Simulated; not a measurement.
**Screening candidate structures of Al3Si2F**

Method: DFT PBE, scalar-relativistic, plane waves, PAW. Each cell gets a short relaxation within its symmetry: 420 eV, a coarse mesh through Γ, smearing of 0.15 eV, at most 16 steps to 0.08 eV/Å and 0.8 GPa. No spin polarisation. Energies are free energies per atom, good to about 0.1 eV/atom between metallic cells, end volumes are rough, and groups of ends are read at 0.1 Å.

The candidates are structure types from databases with the species swapped, cells proposed by chemical analogy and random cells on Wyckoff sites, with guessed sizes.

| # | made from | sites | V start (Å³/atom) |
| --- | --- | --- | --- |
| 1 | random sites (P4mm) | Al 2c, 1b; Si 2c; F 1b | 16.2 |
| 2 | random sites (P4mm) | Al 2c, 1b; Si 2c; F 1a | 18.1 |
| 3 | Zr2Al3Cr cell (R-3m) | Al 9d; Si 6c; F 3a | 16.6 |
| 4 | TmB2Ru3 cell (P6/mmm) | Al 3g; Si 2c; F 1a | 14.5 |
| 5 | random sites (P-6m2) | Al 1f, 2g; Si 1a, 1e; F 1b | 15.6 |
| 6 | random sites (P6mm) | Al 3c; Si 2b; F 1a | 16.8 |
| 7 | random sites (P4/mmm) | Al 2e, 1d; Si 2f; F 1c | 16.5 |
| 8 | proposed by analogy (Cmc2_1) | Al 8b, 4a; Si 8b; F 4a | 14.1 |
| 9 | random sites (P6/mmm) | Al 2d, 1b; Si 2e; F 1a | 15.1 |
| 10 | proposed by analogy (Immm) | Al 4j, 2d; Si 4i; F 2a | 14.1 |
| 11 | random sites (C2/m) | Al 4g, 2d; Si 4f; F 2b | 16.1 |
| 12 | ErB2Rh3 cell (C2/m) | Al 2d, 4f; Si 4g; F 2a | 14.1 |
| 13 | Tb2In3Cu cell (P3m1) | Al 1c, 1c, 1a; Si 1b, 1b; F 1a | 15.1 |
| 14 | random sites (I4/mmm) | Al 4e, 2a; Si 4c; F 2b | 14.8 |
| 15 | random sites (P3m1) | Al 3d; Si 1b, 1b; F 1a | 16.7 |
| 16 | random sites (P6/mmm) | Al 1a, 2d; Si 2c; F 1b | 16.0 |
| 17 | Tm2Ga3Ni cell (Cm) | Al 2a, 2a, 2a; Si 2a, 2a; F 2a | 14.7 |
| 18 | proposed by analogy (Imm2) | Al 4d, 2b; Si 4d; F 2a | 14.1 |
| 19 | random sites (Cmm2) | Al 2a, 4c; Si 4d; F 2b | 16.6 |
| 20 | NaCu3Te2 cell (R-3m) | Al 3a, 6c; Si 6c; F 3b | 14.3 |
| 21 | MnAl2Cr3 cell (P4mm) | Al 1a, 1a, 1b; Si 1a, 1b; F 1b | 15.4 |
| 22 | random sites (Fmmm) | Al 8i, 4b; Si 8c; F 4a | 15.5 |
| 23 | proposed by analogy (I-4m2) | Al 2c, 4f; Si 4e; F 2a | 14.1 |
| 24 | random sites (P-1) | Al 2i, 1d; Si 1g, 1h; F 1b | 15.4 |
| 25 | proposed by analogy (P-3m1) | Al 2d, 1b; Si 2d; F 1a | 14.1 |
| 26 | random sites (Fmm2) | Al 8b, 4a; Si 8c; F 4a | 15.4 |
| 27 | Nd2Al3Ga cell (Pmm2) | Al 1c, 1c, 1d; Si 1b, 1a; F 1d | 16.5 |
| 28 | random sites (R-3m) | Al 6c, 3b; Si 6c; F 3a | 18.2 |
| 29 | random sites (I4/mmm) | Al 4d, 2b; Si 4c; F 2a | 17.4 |
| 30 | random sites (R3m) | Al 9b; Si 3a, 3a; F 3a | 16.5 |
| 31 | random sites (P-6m2) | Al 3k; Si 2g; F 1b | 14.3 |
| 32 | Dy2Fe3Ni cell (R-3m) | Al 9e; Si 6c; F 3b | 14.9 |

**Question.** Rank the ends, and say which starts fall together.

**Answer.** The lowest end has space group R-3m (No. 166) and 18.8 Å³/atom; only candidate 20 reaches it. The lowest start before relaxing, candidate 10, ends close behind. 2 other ends lie within 0.1 eV/atom of it, so the top isn't resolved yet.

```
 #  E start (eV/atom)  E end (eV/atom)  end group  V end (Å³/atom)       finished  same end as
20               1.26             0.00       R-3m             18.8            yes            -
 8               1.09             0.04     Cmc2_1             17.6  stopped early            -
26               0.84             0.07       Fmm2             17.0            yes            -
10               0.32             0.12       Immm             16.1            yes            -
27               0.57             0.13       Pmm2             15.9            yes            -
23               1.30             0.13      I-4m2             18.1            yes            -
18               1.19             0.18       Imm2             17.3  stopped early            -
17               0.48             0.20         Cm             15.4            yes            -
11               2.15             0.23       Cmmm             17.3            yes            -
 2               0.74             0.24       P4mm             17.2            yes            -
21               0.40             0.26       P4mm             16.1            yes            -
13               0.54             0.29       P3m1             16.5            yes            -
24               1.68             0.32        P-1             16.9  stopped early            -
19               1.64             0.32       Cmm2             16.9  stopped early            -
25               0.51             0.33      P-3m1             16.6            yes            -
32               0.68             0.33       R-3m             16.2            yes            -
 3               0.62             0.33       R-3m             16.2            yes           32
16               0.63             0.35     P6/mmm             16.5            yes            -
28               2.92             0.38       R-3m             16.1  stopped early            -
30               1.12             0.40        R3m             20.8            yes            -
22               4.57             0.44       Fmmm             19.0  stopped early            -
 6               5.62             0.46     P6/mmm             18.3            yes            -
 1               0.74             0.54       P4mm             19.4            yes            -
 4               1.11             0.56     P6/mmm             20.8            yes            -
12               1.15             0.59     P6/mmm             19.0            yes            -
15               5.80             0.63       P3m1             28.9            yes            -
29               1.46             0.65     I4/mmm             19.7            yes            -
 5               1.85             0.70      P-6m2             21.9            yes            -
14               2.45             0.77     I4/mmm             19.5            yes            -
 7               1.06             0.78     P4/mmm             20.3            yes            -
 9               2.59             0.92     P6/mmm             26.3            yes            -
31               4.23             1.06     P6/mmm             26.3            yes            -
```

Energies count from the lowest end; groups are read at 0.1 Å. Cells stopped early, at the step cap or the time limit, are upper bounds. Ends are matched loosely, so a merged end can be a slightly distorted copy, and ends listed apart can be strained forms of one structure.

The runs shown took about 4.6 CPU minutes on AMD EPYC 9R45 96-Core Processor (Zen 5), a shared host. Some candidate types were left out of the draw beforehand, so a known form may be missing.
